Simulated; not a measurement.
# Calculated with an electronic-structure code: CaPt2, settings compared

The command:

```bash
dft run input.yaml --threads 1 --pin off --max-ram 2560MiB --backend cpu --events-out ev --progress --plain --runs-dir out
```

The input file (plane waves):

```yaml
crystal:
  lattice:
    - [0.0, 4.146863, 0.0]
    - [4.146863, 0.0, 0.0]
    - [2.073432, 2.073432, -4.827841]
  atoms:
    - { symbol: Pt, position: [0.75, 0.25, 0.5] }
    - { symbol: Pt, position: [0.25, 0.75, 0.5] }
    - { symbol: Ca, position: [0.0, 0.0, 0.0] }
  symmetry: { tolerance: 0.0003 }
kpoints:
  mp_grid: { grid: [5, 5, 5], shift: [0, 0, 0] }
magnetization:
  spin_polarized: false
scf:
  occupations: { method: gaussian, width: 0.0378 }
hamiltonian:
  pseudopotentials: { kind: paw }
  xc: r2scan
basis:
  ecutwfc: 500
output:
  forces: true
  stress: true
  eigenvalues: true
relax:
  max_steps: 40
  cell: {}
```

Origin of the cell: a known structure type with other elements, at an estimated volume, so it need not be a known compound.

Output of this run (shortened):

```
SCF iter   1: F=—  HF=-26896.066727 eV  Δρ=1.53e-2  dr2=2.89e-1  dr2_τ=3.77e-2
SCF iter   2: F=—  HF=-26896.111266 eV  Δρ=1.39e-2  dr2=2.10e-1  dr2_τ=4.00e-2  defer=14
SCF iter   3: F=—  HF=-26896.073285 eV  Δρ=1.92e-3  dr2=1.27e-3  dr2_τ=2.56e-4  defer=14
SCF iter   4: F=—  HF=-26896.073473 eV  Δρ=4.91e-4  dr2=1.10e-4  dr2_τ=1.08e-5  defer=14
SCF iter   5: F=—  HF=-26896.073551 eV  Δρ=8.40e-5  dr2=2.95e-6  dr2_τ=2.19e-7  defer=14
SCF iter   6: F=—  HF=-26896.073550 eV  Δρ=3.28e-5  dr2=5.12e-7  dr2_τ=1.12e-7  defer=14
SCF iter   7: F=-26896.073550 eV  HF=-26896.073550 eV  Δρ=6.17e-6  dr2=1.47e-8  dr2_τ=3.09e-9
relax step   1: F+E_penalty+E_count = -26896.073550 eV  Δ(F+E_penalty+E_count) = +0.000e0 eV  max|allowed force component| = 5.204e-18 eV/Å  Δτ_max = 0.0000 Å  P = -14.685 GPa  Ω = 83.022 Å³ […]
relax step   2: F+E_penalty+E_count = -26896.907854 eV  Δ(F+E_penalty+E_count) = -8.343e-1 eV  max|allowed force component| = 1.908e-17 eV/Å  Δτ_max = 0.0000 Å  P = -9.770 GPa  Ω = 73.073 Å³ […]
relax step   3: F+E_penalty+E_count = -26897.199388 eV  Δ(F+E_penalty+E_count) = -2.915e-1 eV  max|allowed force component| = 5.204e-18 eV/Å  Δτ_max = 0.0000 Å  P = +1.495 GPa  Ω = 64.319 Å³ […]
relax step   4: F+E_penalty+E_count = -26897.202627 eV  Δ(F+E_penalty+E_count) = -3.238e-3 eV  max|allowed force component| = 1.214e-17 eV/Å  Δτ_max = 0.0000 Å  P = -0.407 GPa  Ω = 65.368 Å³ […]
relax step   5: F+E_penalty+E_count = -26897.203074 eV  Δ(F+E_penalty+E_count) = -4.474e-4 eV  max|allowed force component| = 1.012e-17 eV/Å  Δτ_max = 0.0000 Å  P = -0.018 GPa  Ω = 65.154 Å³ […]
relax step   6: F+E_penalty+E_count = -26897.200521 eV  Δ(F+E_penalty+E_count) = +2.553e-3 eV  max|allowed force component| = 8.963e-18 eV/Å  Δτ_max = 0.0000 Å  P = -0.040 GPa  Ω = 65.154 Å³  stress off target by 6.49e-2 GPa […]
relax step   7: F+E_penalty+E_count = -26897.200533 eV  Δ(F+E_penalty+E_count) = -1.141e-5 eV  max|allowed force component| = 2.082e-17 eV/Å  Δτ_max = 0.0000 Å  P = -0.003 GPa  Ω = 65.140 Å³ […]
relax step   8: F+E_penalty+E_count = -26897.200537 eV  Δ(F+E_penalty+E_count) = -4.259e-6 eV  max|allowed force component| = 1.561e-17 eV/Å  Δτ_max = 0.0000 Å  P = -0.003 GPa  Ω = 65.140 Å³  stress off target by 1.25e-2 GPa […]
SCF 8 converged in 5 iterations: F = -26897.200537 eV  dr2 = 3.31e-12
basis re-selected at this cell: Δ(F+E_penalty+E_count) = -4.259e-6 eV, ΔP = +0.000 GPa vs the last step (what re-selecting the basis moved, of the pressure what is left beyond the Pulay corre […]
SCF converged after 5 iterations
Free energy (F): -26897.200537 eV
Harris-Foulkes:  -26897.200537 eV  (|F-HF|=1.09e-11)
Internal energy: -26897.198990 eV  (E = F + TS)
E sigma→0 (E₀):  -26897.199763 eV
Entropy (-TS):   -0.001547 eV (-0.516 meV/atom)
Fermi energy:    13.502212 eV
--- Per-component energies (eV) ---
  E_band       = -712.562734
  E_kinetic    = 1559.333248
  E_local      = -5508.167703  (includes V_loc(G=0)·N_el)
  E_nonlocal   = 468.030723
  E_hartree    = 2122.566779
  E_xc         = -638.288427
  E_vxc        = -871.878616  (∫ρ·V_xc dr)
  E_paw        = -19825.292262  (= ΣΔE_a)
  E_vpaw       = -660.808069  (= ΣTr[D̂ρ^β])
  E_aug_tail   = 0.000280  (compensation charges beyond the density's cutoff)
  E_vtau       = 55.793828  (kinetic-family band-sum trace: ∫τ·v_τ [+ j·A + Jᵃ·Aᵃ] dr)
  E_ewald      = -5074.697974
  E_core_change = -0.683654  (= ΣΔE_core)
  E_smearing   = -0.001547  (= −TS)
  Σ components = -26897.200537   (vs F -26897.200537, Δ=0.00e0)
--- Forces (eV/Å), atoms counted from 1 ---
  atom   1  Pt    -0.000000    -0.000000     0.000000
  atom   2  Pt     0.000000     0.000000    -0.000000
  atom   3  Ca     0.000000     0.000000     0.000000
  max |Σ_I F_I| component: 0.0 eV/Å
--- Stress (GPa, compression-positive) ---
        0.002175      -0.000000       0.000000
       -0.000000       0.002175       0.000000
        0.000000       0.000000      -0.012543
  P = ⅓ Tr σ = -0.0027 GPa (-0.027 kbar)
--- Relaxed structure (6 steps of the walk, 6 accepted, 2 SCFs on fresh bases) ---
  F+E_penalty+E_count = -26897.200537 eV   max|allowed force component| = 1.561e-17 eV/Å   (the final SCF, on the basis selected at the relaxed cell)
  cell:  # Å, volume = 65.1395 Å³
    - [-5.059e-15, 3.757350, 1.945e-7]
    - [3.757350, -5.059e-15, 1.945e-7]
    - [1.878675, 1.878675, -4.614040]
  atoms:
    - { symbol: Pt, position: [0.750000, 0.250000, 0.5] }
    - { symbol: Pt, position: [0.250000, 0.750000, 0.5] }
    - { symbol: Ca, position: [0.0, 0.0, 0.0] }
```

The same input was run again with these changes:

1. `hamiltonian.xc` r2scan → revpbe
2. `scf.convergence.dr2_threshold` default → 1.0e-11; `relax.f_tol` default → 0.02; `relax.max_displacement` default → 0.1; `basis.ecutwfc` 500 → "500 eV"
3. `scf.convergence.dr2_threshold` default → 1.0e-11; `basis.ecutrho_ratio` default → 4
4. `hamiltonian.xc` r2scan → rpbe

```json
{"run": "base", "end": "converged", "SCF iterations": "48", "volume (Å³/atom)": "21.71", "max force component (eV/Å)": "0.000", "moment (μB)": "–", "ΔE(σ→0) (meV/atom)": "0"}
{"run": "1", "end": "converged", "SCF iterations": "47", "volume (Å³/atom)": "22.72", "max force component (eV/Å)": "0.000", "moment (μB)": "–", "ΔE(σ→0) (meV/atom)": "–"}
{"run": "2", "end": "converged", "SCF iterations": "52", "volume (Å³/atom)": "21.72", "max force component (eV/Å)": "0.000", "moment (μB)": "–", "ΔE(σ→0) (meV/atom)": "0.01"}
{"run": "3", "end": "converged", "SCF iterations": "64", "volume (Å³/atom)": "21.71", "max force component (eV/Å)": "0.000", "moment (μB)": "–", "ΔE(σ→0) (meV/atom)": "0.00"}
{"run": "4", "end": "converged", "SCF iterations": "49", "volume (Å³/atom)": "22.89", "max force component (eV/Å)": "0.000", "moment (μB)": "–", "ΔE(σ→0) (meV/atom)": "–"}
```

Energies are compared only where functional, datasets, charge and starting cell are the same.

Caveats of the base run: no moments, though an odd count or open d shells may carry them; no spin-orbit coupling, though heavy elements are present; the k mesh is coarse if the cell is a metal; the relaxation held the start's symmetry, so the end may be a saddle point.

Run 1: forces of this functional can be a tenth off on datasets made under PBE.
Run 4: forces of this functional can be a tenth off on datasets made under PBE.

The base run ran for 54 s on 1 thread of Arm Neoverse V1 (shared host), peak memory 0.54 GiB, from the program's own first density.
